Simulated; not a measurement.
# A two-dimensional sheet of WS₂ of the 1H type: a line through an energy map

How does the energy of a two-dimensional sheet of WS₂ of the 1H type (3 atoms in the cell) vary with thickness: height of S2 above S3, all heights scaled alike, at lattice constant a of the sheet (both vectors scaled alike) = 2.970 Å?

Computed with an electronic-structure code (DFT PBE+D3(BJ), scalar-relativistic, plane waves, PAW, unless a step's input says otherwise).

20 further runs of the same task are left out: 20 set aside as unsound or not needed.

## 1. Starting point

Symmetry: P-6m2, No. 187, hexagonal system. Conventional cell: a = 2.970 Å, b = 2.970 Å, c = 32.000 Å, α = 90.00°, β = 90.00°, γ = 120.00°. W (site symmetry -6m2) is surrounded by 6 S at 2.25 Å. Around S (site symmetry 3m) lie 3 W at 2.25 Å.

As a file:

```cif
data_structure
_symmetry_space_group_name_H-M 'P 1'
_symmetry_Int_Tables_number 1
_cell_length_a 2.9700
_cell_length_b 2.9700
_cell_length_c 32.0000
_cell_angle_alpha 90.000
_cell_angle_beta 90.000
_cell_angle_gamma 120.000
_cell_volume 244.45
loop_
_atom_site_label
_atom_site_type_symbol
_atom_site_fract_x
_atom_site_fract_y
_atom_site_fract_z
_atom_site_occupancy
W1 W 0.00000 0.00000 0.50000 1
S1 S 0.33333 0.66667 0.54541 1
S2 S 0.33333 0.66667 0.45459 1
```

This is the geometry of the first run shown, built on a cell relaxed beforehand with the same method.

## 2. The scan

Atoms count from 1 in the order of the input.

The lattice constant and the thickness of a sheet are varied, nothing relaxed.

The axes are (1) lattice constant a of the sheet (both vectors scaled alike): 7 values from 2.970 to 3.349 Å; (2) thickness: height of S2 above S3, all heights scaled alike: 7 values from 2.906 to 3.398 Å.

Nothing else is relaxed. Points are written as (first, second).

## 3. Point (2.970 Å, 2.906 Å)

Along c the cell is not periodic, so the sheet has no images above or below.

Contents of input.yaml:

```yaml
crystal:
  lattice:
    - [2.97, 0.0, 0.0]
    - [-1.485, 2.5720954492, 0.0]
    - [0.0, 0.0, 32.0]
  atoms:
    - { symbol: W, position: [0.0, 0.0, 0.5] }
    - { symbol: S, position: [0.3333333333, 0.6666666667, 0.54540625] }
    - { symbol: S, position: [0.3333333333, 0.6666666667, 0.45459375] }
  periodic: [true, true, false]
basis:
  ecutwfc: 420
kpoints:
  mp_grid: { grid: [12, 12, 1] }
hamiltonian:
  xc: pbe
  dispersion: d3bj
scf:
  occupations: { method: gaussian, width: 0.02 }
output:
  forces: true
  stress: true
  eigenvalues: true
```

Command:

```
dft run input.yaml --threads 1 --pin off --max-ram 3072MiB --backend cpu --events-out ev --progress --plain --runs-dir out
```

Log:

```text
Warning: RAYON_NUM_THREADS=1 ignored (pool sized by the plan → 1); use --threads N
Engine: dft, aarch64-unknown-linux-gnu
Pseudopotentials: kind: paw
Pseudopotential: W, paw, valence charge 14, recommended cutoff 420 eV (normal), W.paw
Pseudopotential: S, paw, valence charge 6, recommended cutoff 420 eV (normal), S.paw
Functional definition: PBE
  parameter kappa = 0.804
  parameter beta = 0.06672455060314922
  exchange = pbe_x(kappa = kappa, mu = beta*pi^2/3)
  correlation = pbe_c(beta = beta)
Crystal: 3 atoms, lattice volume = 244.452 Å³
Basis set: ecut = 420 eV, 4691 PW (Γ), exchange–correlation on 40×40×432 points (8 copies of the dense FFT grid, shifted against one another)
Bands: 17, of which v1, the nominal top of the filled ones, is band 13 counted from 1 (12 counted from 0)
Symmetry: 12 space group operations
Space group: P-6m2 (ITA 187), of the structure as read, at distance tolerance 6.3e-5 Å
k-points: 19 of 144 (time reversal used)
Non-local potential: W, projectors of the file, l = 0: 3, l = 1: 2, l = 2: 2, l = 3: 1
Non-local potential: S, projectors of the file, l = 0: 2, l = 1: 2, l = 2: 2
PAW form: soft (Blöchl's): semilocal exchange-correlation on the pseudo side does not see the compensation charge
PAW one-centre angular grid: W, 590 points (default); XC on 64 Gauss nodes
PAW one-centre angular grid: S, 110 points (default); XC on 64 Gauss nodes
Initial density: superposition of atomic densities (neutral atoms: chi_scale 0, normalization atom), corrected by the library's trained network
Initial wavefunctions: pseudopotential atomic-orbital guess
Functional: x = pbe(κ = 0.804, μ = 0.2195149727645171), c = pbe(β = 0.06672455060314922)
SCF iter   1: F=—  HF=-12191.012748 eV  |F-HF|=—  |Δ(HF+E_count)|=         —  Δρ=4.31e-3  dr2=8.10e-2  ethr=1.77e-3  ⟨swp⟩=17.7  Hψ=3859  notcnv=0
preconditioner: auto → Resta (q_TF=auto, 1.878 Å⁻¹)  ε∞=2.0  [insulator: Δε(μ)=2.230 eV  Ē_g=10.109 eV  σ=0.020 eV  W_gap=1.00  n_scr=18 (ndim 8)  ℏωp=10.1 eV  f_vac=0.781  D(μ)=0.00/eV (n_scr^D=0)  ε∞_Penn≈2.0  vacuum switching on, ρ_ref=7.4e-3 e/Å³]
SCF iter   2: F=—  HF=-12191.007327 eV  |F-HF|=—  |Δ(HF+E_count)|=   5.42e-3  Δρ=2.77e-3  dr2=3.59e-2  ethr=3.12e-4  ⟨swp⟩=5.1  Hψ=1098  notcnv=0
SCF iter   3: F=—  HF=-12191.002408 eV  |F-HF|=—  |Δ(HF+E_count)|=   4.92e-3  Δρ=1.33e-3  dr2=2.91e-3  ethr=1.38e-4  ⟨swp⟩=3.6  Hψ=665  notcnv=0
SCF iter   4: F=—  HF=-12191.004485 eV  |F-HF|=—  |Δ(HF+E_count)|=   2.08e-3  Δρ=2.75e-4  dr2=1.92e-4  ethr=1.12e-5  ⟨swp⟩=3.5  Hψ=866  notcnv=0
SCF iter   5: F=—  HF=-12191.004489 eV  |F-HF|=—  |Δ(HF+E_count)|=   3.81e-6  Δρ=8.88e-5  dr2=1.56e-5  ethr=7.40e-7  ⟨swp⟩=3.5  Hψ=710  notcnv=0
SCF iter   6: F=—  HF=-12191.004570 eV  |F-HF|=—  |Δ(HF+E_count)|=   8.12e-5  Δρ=3.03e-5  dr2=3.42e-6  ethr=6.00e-8  ⟨swp⟩=3.8  Hψ=792  notcnv=0
SCF iter   7: F=—  HF=-12191.004569 eV  |F-HF|=—  |Δ(HF+E_count)|=   6.88e-7  Δρ=9.95e-6  dr2=2.66e-7  ethr=1.31e-8  ⟨swp⟩=3.5  Hψ=641  notcnv=0
SCF iter   8: F=-12191.004569 eV  HF=-12191.004569 eV  |F-HF|=1.73e-9  |Δ(HF+E_count)|=   3.23e-8  Δρ=1.01e-6  dr2=4.78e-9  ethr=3.85e-10  ⟨swp⟩=12.2  Hψ=2409  notcnv=0
SCF 1 converged in 8 iterations: F = -12191.004569 eV  dr2 = 4.78e-9
SCF converged after 8 iterations
Free energy (F): -12191.004569 eV
Harris-Foulkes:  -12191.004569 eV  (|F-HF|=1.73e-9)
Internal energy: -12191.004569 eV  (E = F + TS)
E sigma→0 (E₀):  -12191.004569 eV
Fermi energy:    -4.661555 eV
--- Per-component energies (eV) ---
  E_band       = -630.583599
  E_kinetic    = 689.003890
  E_local      = -54776.747600  (includes V_loc(G=0)·N_el)
  E_nonlocal   = 58.872327
  E_hartree    = 26979.970424
  E_xc         = -469.709589
  E_vxc        = -424.955321  (∫ρ·V_xc dr)
  E_paw        = -9764.751918  (= ΣΔE_a)
  E_vpaw       = -136.704422  (= ΣTr[D̂ρ^β])
  E_aug_tail   = -0.000048  (compensation charges beyond the density's cutoff)
  E_ewald      = 25093.444545
  E_disp       = -1.086601  (pairwise vdW)
  E_smearing   = -0.000000  (= −TS)
  E_closure    = -0.000000  (closes the sum)
  Σ components = -12191.004569   (vs F -12191.004569, Δ=0.00e0)
--- Forces (eV/Å), atoms counted from 1 ---
  atom   1  W     -0.00000000     0.00000000     0.00000000
  atom   2  S      0.00000000     0.00000000     5.28318290
  atom   3  S      0.00000000    -0.00000000    -5.28318290
  max |Σ_I F_I| component: 1.11e-16 eV/Å
--- 2D stress c σ (N/m, compression-positive) ---
       28.316095       0.000000       0.000000
        0.000000      28.316095       0.000000
        0.000000       0.000000       0.000000
  P = ½ c Tr σ = 28.3161 N/m
--- Band table (eV; the first three rows and the last of 19) ---
  k-point 0: bands = ["-79.1611", "-43.7725", "-43.3373", "-43.3373", "-21.9207", "-19.4534", "-13.2600", "-9.3488", "-9.3488", "-8.0471", "-7.6310", "-7.6310", "-5.8630", "-2.1717", "-2.1717", "-1.5881", "-1.5881"]
  k-point 1: bands = ["-79.1579", "-43.7621", "-43.3903", "-43.3489", "-21.7593", "-19.4161", "-13.0957", "-9.6717", "-9.1833", "-8.7127", "-7.8668", "-7.1868", "-5.8999", "-2.2740", "-2.0585", "-1.8592", "-1.7604"]
  k-point 2: bands = ["-79.1491", "-43.7337", "-43.5328", "-43.3807", "-21.3027", "-19.3113", "-12.6826", "-10.3576", "-9.5808", "-8.7207", "-8.4067", "-7.0417", "-6.1545", "-2.7852", "-2.2111", "-2.1266", "-1.1430"]
  k-point 18: bands = ["-79.1068", "-43.9079", "-43.8125", "-43.5959", "-18.5724", "-18.4340", "-12.9489", "-12.0022", "-11.0832", "-9.9659", "-9.2876", "-8.1424", "-5.8104", "-3.5127", "-1.9821", "-0.4167", "1.7130"]
```

It took 10 s on 1 thread of Arm Neoverse V1, shared host; peak memory 0.39 GiB.

This gives gap on the mesh 2.30 eV; ionisation potential 5.81 eV; electron affinity 3.51 eV.

## 4. Grid point (2.970 Å, 2.988 Å)

Edit input.yaml of step 3 so:

```diff
@@ -7,4 +7,4 @@
     - { symbol: W, position: [0.0, 0.0, 0.5] }
-    - { symbol: S, position: [0.3333333333, 0.6666666667, 0.54540625] }
-    - { symbol: S, position: [0.3333333333, 0.6666666667, 0.45459375] }
+    - { symbol: S, position: [0.3333333333, 0.6666666667, 0.5466875] }
+    - { symbol: S, position: [0.3333333333, 0.6666666667, 0.4533125] }
   periodic: [true, true, false]
```

Command:

```
dft run input.yaml --threads 1 --pin off --max-ram 3072MiB --backend cpu --events-out ev --progress --plain --runs-dir out
```

Log:

```text
Warning: RAYON_NUM_THREADS=1 ignored (pool sized by the plan → 1); use --threads N
[... 9 set-up lines as earlier in the session ...]
Crystal: 3 atoms, lattice volume = 244.452 Å³
Basis set: ecut = 420 eV, 4691 PW (Γ), exchange–correlation on 40×40×432 points (8 copies of the dense FFT grid, shifted against one another)
Bands: 17, of which v1, the nominal top of the filled ones, is band 13 counted from 1 (12 counted from 0)
[... 2 set-up lines as earlier in the session ...]
k-points: 19 of 144 (time reversal used)
[... 8 set-up lines as earlier in the session ...]
SCF iter   1: F=—  HF=-12191.388066 eV  |F-HF|=—  |Δ(HF+E_count)|=         —  Δρ=4.07e-3  dr2=6.94e-2  ethr=1.77e-3  ⟨swp⟩=17.6  Hψ=3809  notcnv=0
preconditioner: auto → Resta (q_TF=auto, 1.878 Å⁻¹)  ε∞=2.0  [insulator: Δε(μ)=2.353 eV  Ē_g=9.927 eV  σ=0.020 eV  W_gap=1.00  n_scr=18 (ndim 8)  ℏωp=10.1 eV  f_vac=0.779  D(μ)=0.00/eV (n_scr^D=0)  ε∞_Penn≈2.0  vacuum switching on, ρ_ref=7.1e-3 e/Å³]
SCF iter   2: F=—  HF=-12191.385319 eV  |F-HF|=—  |Δ(HF+E_count)|=   2.75e-3  Δρ=2.72e-3  dr2=3.55e-2  ethr=2.67e-4  ⟨swp⟩=5.2  Hψ=1107  notcnv=0
SCF iter   3: F=—  HF=-12191.380720 eV  |F-HF|=—  |Δ(HF+E_count)|=   4.60e-3  Δρ=1.32e-3  dr2=2.87e-3  ethr=1.37e-4  ⟨swp⟩=3.9  Hψ=685  notcnv=0
SCF iter   4: F=—  HF=-12191.382637 eV  |F-HF|=—  |Δ(HF+E_count)|=   1.92e-3  Δρ=2.63e-4  dr2=1.49e-4  ethr=1.10e-5  ⟨swp⟩=3.7  Hψ=874  notcnv=0
SCF iter   5: F=—  HF=-12191.382651 eV  |F-HF|=—  |Δ(HF+E_count)|=   1.42e-5  Δρ=7.82e-5  dr2=1.27e-5  ethr=5.71e-7  ⟨swp⟩=3.8  Hψ=742  notcnv=0
SCF iter   6: F=—  HF=-12191.382769 eV  |F-HF|=—  |Δ(HF+E_count)|=   1.18e-4  Δρ=2.07e-5  dr2=1.20e-6  ethr=4.90e-8  ⟨swp⟩=3.4  Hψ=744  notcnv=0
SCF iter   7: F=-12191.382769 eV  HF=-12191.382769 eV  |F-HF|=1.31e-8  |Δ(HF+E_count)|=   7.57e-8  Δρ=5.49e-6  dr2=5.31e-8  ethr=3.85e-10  ⟨swp⟩=10.6  Hψ=2727  notcnv=0
SCF 1 converged in 7 iterations: F = -12191.382769 eV  dr2 = 5.31e-8
SCF converged after 7 iterations
Free energy (F): -12191.382769 eV
Harris-Foulkes:  -12191.382769 eV  (|F-HF|=1.31e-8)
Internal energy: -12191.382769 eV  (E = F + TS)
E sigma→0 (E₀):  -12191.382769 eV
Fermi energy:    -4.569438 eV
--- Per-component energies (eV) ---
  E_band       = -627.503644
  E_kinetic    = 685.502864
  E_local      = -54556.305951  (includes V_loc(G=0)·N_el)
  E_nonlocal   = 58.541154
  E_hartree    = 26872.368916
  E_xc         = -468.640978
  E_vxc        = -423.560699  (∫ρ·V_xc dr)
  E_paw        = -9764.456820  (= ΣΔE_a)
  E_vpaw       = -136.414797  (= ΣTr[D̂ρ^β])
  E_aug_tail   = -0.000047  (compensation charges beyond the density's cutoff)
  E_ewald      = 24982.685253
  E_disp       = -1.077161  (pairwise vdW)
  E_smearing   = -0.000000  (= −TS)
  E_closure    = 0.000000  (closes the sum)
  Σ components = -12191.382769   (vs F -12191.382769, Δ=0.00e0)
--- Forces (eV/Å), atoms counted from 1 ---
  atom   1  W      0.00000000     0.00000000     0.00000000
  atom   2  S      0.00000000     0.00000000     3.96186044
  atom   3  S      0.00000000    -0.00000000    -3.96186044
  max |Σ_I F_I| component: 1.85e-17 eV/Å
--- 2D stress c σ (N/m, compression-positive) ---
       24.632921       0.000000       0.000000
        0.000000      24.632921       0.000000
        0.000000       0.000000       0.000000
  P = ½ c Tr σ = 24.6329 N/m
--- Band table (eV; the first three rows and the last of 19) ---
  k-point 0: bands = ["-79.1394", "-43.7156", "-43.2732", "-43.2732", "-21.6822", "-19.4439", "-13.0864", "-8.9763", "-8.9763", "-8.1386", "-7.3379", "-7.3379", "-6.0074", "-2.1031", "-2.1031", "-1.6895", "-1.6895"]
  k-point 1: bands = ["-79.1363", "-43.7057", "-43.3245", "-43.2846", "-21.5246", "-19.3993", "-12.9168", "-9.3129", "-8.8149", "-8.6403", "-7.5753", "-7.0793", "-6.0286", "-2.2135", "-2.1540", "-1.8514", "-1.8057"]
  k-point 2: bands = ["-79.1277", "-43.6784", "-43.4626", "-43.3155", "-21.0772", "-19.2734", "-12.4817", "-10.0445", "-9.4523", "-8.3668", "-8.1170", "-7.0390", "-6.2295", "-2.8919", "-2.1907", "-2.1769", "-1.1370"]
  k-point 18: bands = ["-79.0862", "-43.8225", "-43.7392", "-43.5463", "-18.4064", "-18.2116", "-12.6999", "-11.8588", "-10.9253", "-9.8250", "-9.2813", "-8.2090", "-5.7054", "-3.2345", "-2.1397", "-0.5866", "1.5223"]
```

It took 8.8 s on 1 thread of Arm Neoverse V1, shared host; peak memory 0.39 GiB.

This gives gap on the mesh 2.27 eV; ionisation potential 5.71 eV; electron affinity 3.43 eV.

## 5. Point (2.970 Å, 3.070 Å)

Edit input.yaml of step 4 so:

```diff
@@ -7,4 +7,4 @@
     - { symbol: W, position: [0.0, 0.0, 0.5] }
-    - { symbol: S, position: [0.3333333333, 0.6666666667, 0.5466875] }
-    - { symbol: S, position: [0.3333333333, 0.6666666667, 0.4533125] }
+    - { symbol: S, position: [0.3333333333, 0.6666666667, 0.54796875] }
+    - { symbol: S, position: [0.3333333333, 0.6666666667, 0.45203125] }
   periodic: [true, true, false]
```

Command:

```
dft run input.yaml --threads 1 --pin off --max-ram 3072MiB --backend cpu --events-out ev --progress --plain --runs-dir out
```

Log:

```text
Warning: RAYON_NUM_THREADS=1 ignored (pool sized by the plan → 1); use --threads N
[... 9 set-up lines as earlier in the session ...]
Crystal: 3 atoms, lattice volume = 244.452 Å³
Basis set: ecut = 420 eV, 4691 PW (Γ), exchange–correlation on 40×40×432 points (8 copies of the dense FFT grid, shifted against one another)
Bands: 17, of which v1, the nominal top of the filled ones, is band 13 counted from 1 (12 counted from 0)
[... 2 set-up lines as earlier in the session ...]
k-points: 19 of 144 (time reversal used)
[... 8 set-up lines as earlier in the session ...]
SCF iter   1: F=—  HF=-12191.659669 eV  |F-HF|=—  |Δ(HF+E_count)|=         —  Δρ=3.78e-3  dr2=5.33e-2  ethr=1.77e-3  ⟨swp⟩=17.3  Hψ=3717  notcnv=0
preconditioner: auto → Resta (q_TF=auto, 1.878 Å⁻¹)  ε∞=2.1  [insulator: Δε(μ)=2.148 eV  Ē_g=9.742 eV  σ=0.020 eV  W_gap=1.00  n_scr=18 (ndim 8)  ℏωp=10.1 eV  f_vac=0.776  D(μ)=0.00/eV (n_scr^D=0)  ε∞_Penn≈2.1  vacuum switching on, ρ_ref=6.9e-3 e/Å³]
SCF iter   2: F=—  HF=-12191.659248 eV  |F-HF|=—  |Δ(HF+E_count)|=   4.21e-4  Δρ=2.55e-3  dr2=3.05e-2  ethr=2.05e-4  ⟨swp⟩=5.1  Hψ=1101  notcnv=0
SCF iter   3: F=—  HF=-12191.655669 eV  |F-HF|=—  |Δ(HF+E_count)|=   3.58e-3  Δρ=1.29e-3  dr2=2.67e-3  ethr=1.17e-4  ⟨swp⟩=3.8  Hψ=673  notcnv=0
SCF iter   4: F=—  HF=-12191.657499 eV  |F-HF|=—  |Δ(HF+E_count)|=   1.83e-3  Δρ=2.70e-4  dr2=1.53e-4  ethr=1.03e-5  ⟨swp⟩=3.4  Hψ=807  notcnv=0
SCF iter   5: F=—  HF=-12191.657529 eV  |F-HF|=—  |Δ(HF+E_count)|=   3.06e-5  Δρ=7.30e-5  dr2=1.05e-5  ethr=5.88e-7  ⟨swp⟩=3.5  Hψ=745  notcnv=0
SCF iter   6: F=—  HF=-12191.657574 eV  |F-HF|=—  |Δ(HF+E_count)|=   4.47e-5  Δρ=1.90e-5  dr2=1.15e-6  ethr=4.03e-8  ⟨swp⟩=3.8  Hψ=779  notcnv=0
SCF iter   7: F=-12191.657574 eV  HF=-12191.657574 eV  |F-HF|=2.30e-8  |Δ(HF+E_count)|=   1.14e-7  Δρ=4.31e-6  dr2=3.58e-8  ethr=3.85e-10  ⟨swp⟩=10.3  Hψ=2662  notcnv=0
SCF 1 converged in 7 iterations: F = -12191.657574 eV  dr2 = 3.58e-8
SCF converged after 7 iterations
Free energy (F): -12191.657574 eV
Harris-Foulkes:  -12191.657574 eV  (|F-HF|=2.30e-8)
Internal energy: -12191.657574 eV  (E = F + TS)
E sigma→0 (E₀):  -12191.657574 eV
Fermi energy:    -4.583323 eV
--- Per-component energies (eV) ---
  E_band       = -624.666412
  E_kinetic    = 682.194125
  E_local      = -54334.610199  (includes V_loc(G=0)·N_el)
  E_nonlocal   = 58.261284
  E_hartree    = 26763.924380
  E_xc         = -467.604625
  E_vxc        = -422.206451  (∫ρ·V_xc dr)
  E_paw        = -9764.185846  (= ΣΔE_a)
  E_vpaw       = -136.149122  (= ΣTr[D̂ρ^β])
  E_aug_tail   = -0.000049  (compensation charges beyond the density's cutoff)
  E_ewald      = 24871.431031
  E_disp       = -1.067675  (pairwise vdW)
  E_smearing   = -0.000000  (= −TS)
  E_closure    = -0.000000  (closes the sum)
  Σ components = -12191.657574   (vs F -12191.657574, Δ=0.00e0)
--- Forces (eV/Å), atoms counted from 1 ---
  atom   1  W      0.00000000     0.00000000     0.00000000
  atom   2  S     -0.00000000     0.00000000     2.76012006
  atom   3  S     -0.00000000    -0.00000000    -2.76012006
  max |Σ_I F_I| component: 3.93e-17 eV/Å
--- 2D stress c σ (N/m, compression-positive) ---
       21.354384      -0.000000       0.000000
        0.000000      21.354384       0.000000
        0.000000       0.000000       0.000000
  P = ½ c Tr σ = 21.3544 N/m
--- Band table (eV; the first three rows and the last of 19) ---
  k-point 0: bands = ["-79.1293", "-43.6710", "-43.2246", "-43.2246", "-21.4611", "-19.4291", "-12.9294", "-8.6299", "-8.6299", "-8.2209", "-7.0551", "-7.0551", "-6.1470", "-2.0456", "-2.0456", "-1.7884", "-1.7884"]
  k-point 1: bands = ["-79.1262", "-43.6614", "-43.2743", "-43.2357", "-21.3069", "-19.3779", "-12.7553", "-8.9783", "-8.6027", "-8.4721", "-7.2937", "-6.9371", "-6.1533", "-2.2504", "-2.1645", "-1.9411", "-1.7642"]
  k-point 2: bands = ["-79.1177", "-43.6353", "-43.4084", "-43.2659", "-20.8681", "-19.2324", "-12.3012", "-9.7497", "-9.3388", "-8.0368", "-7.8366", "-7.0184", "-6.3031", "-3.0006", "-2.2564", "-2.1548", "-1.1437"]
  k-point 18: bands = ["-79.0771", "-43.7547", "-43.6821", "-43.5087", "-18.2418", "-18.0075", "-12.4573", "-11.7158", "-10.7742", "-9.6920", "-9.2696", "-8.2657", "-5.6211", "-2.9931", "-2.2998", "-0.7670", "1.3435"]
```

Wall time 9.3 s (1 thread of Arm Neoverse V1, shared host); peak memory 0.39 GiB.

This gives gap on the mesh 2.08 eV; ionisation potential 5.62 eV; electron affinity 3.55 eV.

[end of part 1 of 2]
